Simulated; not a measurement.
**One slab under several functionals: hcp Ru (0001), 5 layers**

All-electron LAPW, scalar-relativistic, no spin–orbit coupling; no spin polarisation. Each functional has its own bulk lattice constant and relaxed 1×1 slab, with 16 to 20 Å of vacuum and a dipole correction.

| functional | area (Å²) | γ (J/m²) | Φ (eV) | Δd12 (%) |
| --- | --- | --- | --- | --- |
| LDA | 6.20 | 3.21 | 5.34 | -3.7 |
| PBEsol | 6.27 | 3.06 | 5.10 | -3.6 |
| PBE | 6.41 | ? | 4.96 | -3.8 |
| r²SCAN | 6.33 | ? | 4.97 | -3.8 |

Problem. What belongs in the row "PBE", column "γ (J/m²)"?

Solution. 2.64.

Problem. Fill in "γ (J/m²)" for the row "r²SCAN".

Solution. 2.87.

Timing: 12 timed runs behind this (inputs of 2 to 5 atoms) took 10 s to 2.7 min of wall time each (median 86 s), on 2 threads of various Arm Neoverse and Intel Xeon processors. The hosts were shared, and the program was a development build.
